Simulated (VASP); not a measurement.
# CoSi2 in VASP: relaxation of the atoms with LDA

Aim: the relaxation of the atoms of CoSi2 with LDA.

Program: VASP 6.6.1. These are calculated values, not measurements. Logs are shortened: lines on timing, memory, paths and dates and some standing lists are left out, and cuts for length are marked.

### 1 The structure

The cell holds a slab with vacuum, 15 atoms: a = 3.840 Å, b = 3.840 Å, c = 26.896 Å, α = 90.00°, β = 90.00°, γ = 120.00°.

The cell was built by a generator and needn't be a form met in nature.

### 2 Relaxation of the atoms, LDA

Input file INCAR:

```
PREC = Accurate
ENCUT = 520
EDIFF = 1E-6
ISMEAR = 1
SIGMA = 0.1
LREAL = False
LASPH = True
NELM = 100
ALGO = Normal
ISIF = 2
LWAVE = False
LCHARG = False
IBRION = 2
NSW = 60
EDIFFG = -0.01
KPAR = 2
```

Input file KPOINTS:

```
Automatic mesh
0
Gamma
  13 13 1
```

Input file POSCAR:

```
CoSi2
1.0
    3.8402969286      0.0000000000      0.0000000000
   -1.9201484643      3.3257946983      0.0000000000
    0.0000000000      0.0000000000     26.8960000000
Si Co
10 5
Direct
    0.6666666667      0.3333333333      0.2416716240
    0.3333333333      0.6666666667      0.2990779298
    0.0000000000      0.0000000000      0.3564842356
    0.6666666667      0.3333333333      0.4138905413
    0.3333333333      0.6666666667      0.4712968471
    0.0000000000      0.0000000000      0.5287031529
    0.6666666667      0.3333333333      0.5861094587
    0.3333333333      0.6666666667      0.6435157644
    0.0000000000      0.0000000000      0.7009220702
    0.6666666667      0.3333333333      0.7583283760
    0.0000000000      0.0000000000      0.2703747769
    0.3333333333      0.6666666667      0.3851873885
    0.6666666667      0.3333333333      0.5000000000
    0.0000000000      0.0000000000      0.6148126115
    0.3333333333      0.6666666667      0.7296252231
```

Potentials or basis: VASP PAW LDA potentials, release 64 (Si, Co).

Run with:

```console
$ cat potpaw_LDA.64/Si/POTCAR potpaw_LDA.64/Co/POTCAR > POTCAR
$ mpirun -np 2 vasp_std > vasp.out
```

OUTCAR:

```text
PREC = Accurate
   ENCUT = 520
   EDIFF = 1E-6
   ISMEAR = 1
   LREAL = False
   LASPH = True
   NELM = 100
   ISIF = 2
   IBRION = 2
   NSW = 60
   EDIFFG = -0.01

 ion  position               nearest neighbor table
   1  0.667  0.333  0.242-  11 2.35  11 2.35  11 2.35   2 2.70   2 2.70   2 2.70
   2  0.333  0.667  0.299-  12 2.32  11 2.35  11 2.35  11 2.35   3 2.70   1 2.70   1 2.70   3 2.70
                             3 2.70   1 2.70
   3  0.000  0.000  0.356-  11 2.32  12 2.35  12 2.35  12 2.35   4 2.70   4 2.70   4 2.70   2 2.70
                             2 2.70   2 2.70
   4  0.667  0.333  0.414-  13 2.32  12 2.35  12 2.35  12 2.35   3 2.70   3 2.70   3 2.70   5 2.70
                             5 2.70   5 2.70
   5  0.333  0.667  0.471-  12 2.32  13 2.35  13 2.35  13 2.35   4 2.70   6 2.70   4 2.70   6 2.70
                             6 2.70   4 2.70
   6  0.000  0.000  0.529-  14 2.32  13 2.35  13 2.35  13 2.35   7 2.70   5 2.70   7 2.70   5 2.70
                             5 2.70   7 2.70
   7  0.667  0.333  0.586-  13 2.32  14 2.35  14 2.35  14 2.35   8 2.70   8 2.70   8 2.70   6 2.70
                             6 2.70   6 2.70
   8  0.333  0.667  0.644-  15 2.32  14 2.35  14 2.35  14 2.35   7 2.70   7 2.70   7 2.70   9 2.70
                             9 2.70   9 2.70
   9  0.000  0.000  0.701-  14 2.32  15 2.35  15 2.35  15 2.35  10 2.70   8 2.70   8 2.70  10 2.70
                             8 2.70  10 2.70
  10  0.667  0.333  0.758-  15 2.35  15 2.35  15 2.35   9 2.70   9 2.70   9 2.70
  11  0.000  0.000  0.270-   3 2.32   2 2.35   1 2.35   1 2.35   2 2.35   1 2.35   2 2.35
  12  0.333  0.667  0.385-   5 2.32   2 2.32   4 2.35   4 2.35   4 2.35   3 2.35   3 2.35   3 2.35

  13  0.667  0.333  0.500-   4 2.32   7 2.32   6 2.35   5 2.35   5 2.35   6 2.35   6 2.35   5 2.35

  14  0.000  0.000  0.615-   6 2.32   9 2.32   7 2.35   7 2.35   7 2.35   8 2.35   8 2.35   8 2.35

  15  0.333  0.667  0.730-   8 2.32   9 2.35  10 2.35  10 2.35   9 2.35   9 2.35  10 2.35

  LATTYP: Found a hexagonal cell.
 ALAT       =     3.8402969286
 C/A-ratio  =     7.0036251103

  Lattice vectors:

 A1 = (   3.8402969286,   0.0000000000,   0.0000000000)
 A2 = (  -1.9201484643,   3.3257946983,   0.0000000000)
 A3 = (   0.0000000000,   0.0000000000,  26.8960000000)

Analysis of symmetry for initial positions (statically):
=====================================================================
 Subroutine PRICEL returns:
 Original cell was already a primitive cell.

 Routine SETGRP: Setting up the symmetry group for a
 hexagonal supercell.

 Subroutine GETGRP returns: Found 12 space group operations
 (whereof  6 operations were pure point group operations)
 out of a pool of 24 trial point group operations.

The static configuration has the point symmetry C_3v.
 The point group associated with its full space group is D_3d.

Analysis of symmetry for dynamics (positions and initial velocities):
=====================================================================
 Subroutine PRICEL returns:
 Original cell was already a primitive cell.

 Routine SETGRP: Setting up the symmetry group for a
 hexagonal supercell.

 Subroutine GETGRP returns: Found 12 space group operations
 (whereof  6 operations were pure point group operations)
 out of a pool of 24 trial point group operations.

The dynamic configuration has the point symmetry C_3v.
 The point group associated with its full space group is D_3d.

 Subroutine INISYM returns: Found 12 space group operations
 (whereof  6 operations are pure point group operations),
 and found     1 'primitive' translations

----------------------------------------------------------------------------------------

                                     Primitive cell

  volume of cell :     343.5168

  direct lattice vectors                    reciprocal lattice vectors
     3.840296929  0.000000000  0.000000000     0.260396531  0.150340008  0.000000000
    -1.920148464  3.325794698  0.000000000     0.000000000  0.300680015  0.000000000
     0.000000000  0.000000000 26.896000000     0.000000000  0.000000000  0.037180250

  length of vectors
     3.840296929  3.840296929 26.896000000     0.300680015  0.300680015  0.037180250

  position of ions in fractional coordinates (direct lattice)
     0.666666667  0.333333333  0.241671624
     0.333333333  0.666666667  0.299077930
     0.000000000  0.000000000  0.356484236
     0.666666667  0.333333333  0.413890541
     0.333333333  0.666666667  0.471296847
     0.000000000  0.000000000  0.528703153
     0.666666667  0.333333333  0.586109459
     0.333333333  0.666666667  0.643515764
     0.000000000  0.000000000  0.700922070
     0.666666667  0.333333333  0.758328376
     0.000000000  0.000000000  0.270374777
     0.333333333  0.666666667  0.385187389
     0.666666667  0.333333333  0.500000000
     0.000000000  0.000000000  0.614812611
     0.333333333  0.666666667  0.729625223

  ion indices of the primitive-cell ions
   primitive index   ion index
                 1           1
                 2           2
                 3           3
                 4           4
                 5           5
                 6           6
                 7           7
                 8           8
                 9           9
                10          10
                11          11
                12          12
                13          13
                14          14
                15          15

----------------------------------------------------------------------------------------

 KPOINTS: Automatic mesh

Automatic generation of k-mesh.
 Grid dimensions read from file:
 generate k-points for:   13   13    1

 Generating k-lattice:

  Cartesian coordinates                     Fractional coordinates (reciprocal lattice)
     0.020030502  0.011564616  0.000000000     0.076923077 -0.000000000  0.000000000
     0.000000000  0.023129232  0.000000000     0.000000000  0.076923077  0.000000000
     0.000000000  0.000000000  0.037180250     0.000000000  0.000000000  1.000000000

  Length of vectors
     0.023129232  0.023129232  0.037180250

  Shift w.r.t. Gamma in fractional coordinates (k-lattice)
     0.000000000  0.000000000  0.000000000

 Subroutine IBZKPT returns following result:
 ===========================================

 Found     21 irreducible k-points:

 Following reciprocal coordinates:
            Coordinates               Weight
  0.000000  0.000000  0.000000      1.000000
  0.076923 -0.000000  0.000000      6.000000
  0.153846 -0.000000  0.000000      6.000000
  0.230769 -0.000000  0.000000      6.000000
  0.307692 -0.000000  0.000000      6.000000
  0.384615  0.000000  0.000000      6.000000
[... 13 lines left out ...]
  0.384615  0.230769  0.000000      6.000000
  0.307692  0.307692  0.000000      6.000000
   k-points           NKPTS =     21   k-points in BZ     NKDIM =     21   number of bands    NBANDS=     51
   number of dos      NEDOS =    301   number of ions     NIONS =     15
   total plane-waves  NPLWV = 180000
   dimension x,y,z NGX =    30 NGY =   30 NGZ =  200
   dimension x,y,z NGXF=    60 NGYF=   60 NGZF=  400
   ions per type =              10   5
   NGX,Y,Z   is equivalent  to a cutoff of  12.99, 12.99, 12.36 a.u.
   NGXF,Y,Z  is equivalent  to a cutoff of  25.97, 25.97, 24.72 a.u.
 SYSTEM =  unknown system
   PREC   = accura    normal or accurate (medium, high low for compatibility)
   ISTART =      0    job   : 0-new  1-cont  2-samecut
   ICHARG =      2    charge: 1-file 2-atom 10-const
   ISPIN  =      1    spin polarized calculation?
   LNONCOLLINEAR =      F non collinear calculations
   LSORBIT =      F    spin-orbit coupling
   LASPH  =      T    aspherical Exc in radial PAW
   ENCUT  =  520.0 eV  38.22 Ry    6.18 a.u.   7.14  7.14 50.01*2*pi/ulx,y,z
   NELM   =    100;   NELMIN=  2; NELMDL= -5     # of ELM steps
   EDIFF  = 0.1E-05   stopping-criterion for ELM
   LREAL  =      F    real-space projection
   EDIFFG = -.1E-01   stopping-criterion for IOM
   NSW    =     60    number of steps for IOM
   IBRION =      2    ionic relax: 0-MD 1-quasi-New 2-CG
   NFREE  =      1    steps in history (QN), initial steepest desc. (CG)
   ISIF   =      2    stress and relaxation
   ISYM   =      2    0-nonsym 1-usesym 2-fastsym
   POTIM  = 0.5000    time-step for ionic-motion
   TEBEG  =    0.0;   TEEND  =   0.0 temperature during run
   PSTRESS=    0.0 pullay stress
   NELECT =      85.0000    total number of electrons
   NUPDOWN=      -1.0000    fix difference up-down
   EMIN   =  10.00;   EMAX   =-10.00  energy-range for DOS
   EFERMI =   0.00;   METHOD = LEGACY
   ISMEAR =     1;   SIGMA  =   0.10  broadening in eV -4-tet -1-fermi 0-gaus
   EFERMI_NEDOS =   21; number of points for ismear=-14 and -15
   IALGO  =     38    algorithm
   IMIX   =      4    mixing-type and parameters
     AMIX     =   0.40;   BMIX     =  1.00
     AMIX_MAG =   1.60;   BMIX_MAG =  1.00
  volume/ion in A,a.u.               =      22.90       154.54
  Fermi-wavevector in a.u.,A,eV,Ry     =   1.027776  1.942215 14.372155  1.056324
  Thomas-Fermi vector in A             =   2.161738
   LORBIT       =      0    0 simple, 1 ext, 2 COOP (PROOUT), +10 PAW based schemes
   GGA     = CA    functional components
   LHFCALC =     F    Hartree Fock is set to
   AEXX    =    0.0000 exact exchange contribution
   IVDW    =     0    specifies the selected vdW correction
   LEPSILON=     F    determine dielectric tensor
   LRPA    =     F    only Hartree local field effects (RPA)
 conjugate gradient relaxation of ions
 non-spin polarized calculation
 Methfessel and Paxton  Order N= 1 SIGMA  =   0.10
  energy-cutoff  :      520.00
  volume of cell :      343.52
 maximum number of plane-waves:      9301
 NGX is ok and might be reduce to    30
   NGX = 15   NGY = 15   NGZ =101

--------------------------------------- Ionic step        1  -------------------------------------------

 number of electron      84.9999982 magnetization

 Free energy of the ion-electron system (eV)
  ---------------------------------------------------
  ext. energy  EPLUGINS =         0.00000000
  ---------------------------------------------------
  free energy    TOTEN  =      -106.10681721 eV

  energy without entropy =     -106.10540322  energy(sigma->0) =     -106.10634588

------------------------ aborting loop because EDIFF is reached ----------------------------------------

  FORCE on cell =-STRESS in cart. coord.  units (eV):
  Direction    XX          YY          ZZ          XY          YZ          ZX
  --------------------------------------------------------------------------------------
  -------------------------------------------------------------------------------------
  Total      -19.2922169    -19.2922169    -11.6595401      0.0000000      0.0000000      0.0000000
  in kB      -89.9797495    -89.9797495    -54.3806090      0.0000000      0.0000000      0.0000000
  external PRESSURE =     -78.1133693 kB  Pullay stress =       0.0000000 kB
[... 128 lines left out ...]
  FREE ENERGIE OF THE ION-ELECTRON SYSTEM (eV)
  ---------------------------------------------------
  free  energy   TOTEN  =      -106.2995562211 eV

  energy  without entropy=     -106.2960781871  energy(sigma->0) =     -106.29839688

[... ionic steps 4 to 19 ...]

--------------------------------------- Ionic step       20  -------------------------------------------

 number of electron      84.9999983 magnetization

------------------------ aborting loop because EDIFF is reached ----------------------------------------

  FORCE on cell =-STRESS in cart. coord.  units (eV):
  Direction    XX          YY          ZZ          XY          YZ          ZX
  --------------------------------------------------------------------------------------
  -------------------------------------------------------------------------------------
  Total      -12.3016003    -12.3016003     -0.2183250      0.0000000     -0.0000000      0.0000000
  in kB      -57.3752060    -57.3752060     -1.0182774      0.0000000     -0.0000000      0.0000000
  external PRESSURE =     -38.5895632 kB  Pullay stress =       0.0000000 kB
[... 83 lines left out ...]
  energy  without entropy=     -106.5275654919  energy(sigma->0) =     -106.52723029

--------------------------------------- Ionic step       22  -------------------------------------------

 number of electron      84.9999983 magnetization

 Free energy of the ion-electron system (eV)
  ---------------------------------------------------
  ext. energy  EPLUGINS =         0.00000000
  ---------------------------------------------------
  free energy    TOTEN  =      -106.52708862 eV

  energy without entropy =     -106.52757867  energy(sigma->0) =     -106.52725197

 E-fermi :   3.2539     XC(G=0):  -7.2990

 val. band max:        3.2221718426   @ k =   0.1538   0.1538   0.0000
 cond. band min:       3.2545479005   @ k =   0.4615   0.0000   0.0000
 fundamental gap:      0.0323760579
 Fermi energy:         3.2539037304

 k-point     1 :       0.0000    0.0000    0.0000
  band No.  band energies     occupation
      1      -9.7579      2.00000
      2      -9.3854      2.00000
      3      -8.7181      2.00000
      4      -7.7604      2.00000
      5      -6.8262      2.00000
      6      -4.7963      2.00000
[... 1165 lines left out ...]
  FREE ENERGIE OF THE ION-ELECTRON SYSTEM (eV)
  ---------------------------------------------------
  free  energy   TOTEN  =      -106.5270886232 eV

  energy  without entropy=     -106.5275786651  energy(sigma->0) =     -106.52725197

 reached required accuracy - stopping structural energy minimisation
```

Run time: 40 min. Hardware: 2 MPI ranks of AMD EPYC 9R45 (Zen 5), shared host; peak memory 0.48 GiB.

Results:

| Property | Result |
| --- | --- |
| Free energy | -106.5271 eV |
| Energy gained by relaxing | 28.0 meV/atom |
| Ionic steps | 22 |
| Largest force after relaxing | 0.007 eV/Å |
| Band gap on the k mesh | none (metal or under the smearing width) |

Forces in eV/Å, atoms in the order of the input:
```
Si   0.000  0.000  0.004
Si   0.000  0.000 -0.004
Si   0.000  0.000  0.002
Si   0.000  0.000 -0.001
Si   0.000  0.000  0.000
Si   0.000  0.000  0.000
Si   0.000  0.000  0.001
Si   0.000  0.000 -0.002
Si   0.000  0.000  0.004
Si   0.000  0.000 -0.004
Co   0.000  0.000 -0.005
Co   0.000  0.000  0.007
Co   0.000  0.000  0.000
Co   0.000  0.000 -0.007
Co   0.000  0.000  0.005
```

Step by step:
```
step  energy change (eV)  largest force (eV/Å)  pressure (GPa)
   1              0.0000                1.1253           -7.81
   2             -0.1145                0.7834           -7.54
   3             -0.1927                0.4854           -6.99
   4             -0.2406                0.2659           -6.63
   5             -0.2618                0.4251           -6.11
   6             -0.2984                0.4034           -5.78
   7             -0.3519                0.3279           -4.74
   8             -0.3896                0.2130           -4.56
   9             -0.4018                0.2510           -4.26
  10             -0.4138                0.1816           -4.04
  11             -0.4164                0.1228           -4.10
  12             -0.4189                0.0498           -4.08
  13             -0.4189                0.0458           -4.15
  14             -0.4193                0.0288           -4.04
  15             -0.4193                0.0287           -4.03
  16             -0.4197                0.0242           -3.95
  17             -0.4198                0.0323           -3.91
  18             -0.4201                0.0166           -3.89
  19             -0.4201                0.0179           -3.88
  20             -0.4202                0.0129           -3.86
  21             -0.4202                0.0183           -3.84
  22             -0.4203                0.0072           -3.83
```

Final structure:
```cif
data_structure
_symmetry_space_group_name_H-M 'P 1'
_symmetry_Int_Tables_number 1
_cell_length_a 3.8403
_cell_length_b 3.8403
_cell_length_c 26.8960
_cell_angle_alpha 90.000
_cell_angle_beta 90.000
_cell_angle_gamma 120.000
_cell_volume 343.52
loop_
_atom_site_label
_atom_site_type_symbol
_atom_site_fract_x
_atom_site_fract_y
_atom_site_fract_z
_atom_site_occupancy
Si1 Si 0.66667 0.33333 0.25715 1
Si2 Si 0.33333 0.66667 0.30467 1
Si3 Si 0.00000 0.00000 0.36267 1
Si4 Si 0.66667 0.33333 0.41500 1
Si5 Si 0.33333 0.66667 0.47430 1
Si6 Si 0.00000 0.00000 0.52570 1
Si7 Si 0.66667 0.33333 0.58500 1
Si8 Si 0.33333 0.66667 0.63733 1
Si9 Si 0.00000 0.00000 0.69533 1
Si10 Si 0.66667 0.33333 0.74285 1
Co1 Co 0.00000 0.00000 0.27879 1
Co2 Co 0.33333 0.66667 0.38945 1
Co3 Co 0.66667 0.33333 0.50000 1
Co4 Co 0.00000 0.00000 0.61055 1
Co5 Co 0.33333 0.66667 0.72121 1
```
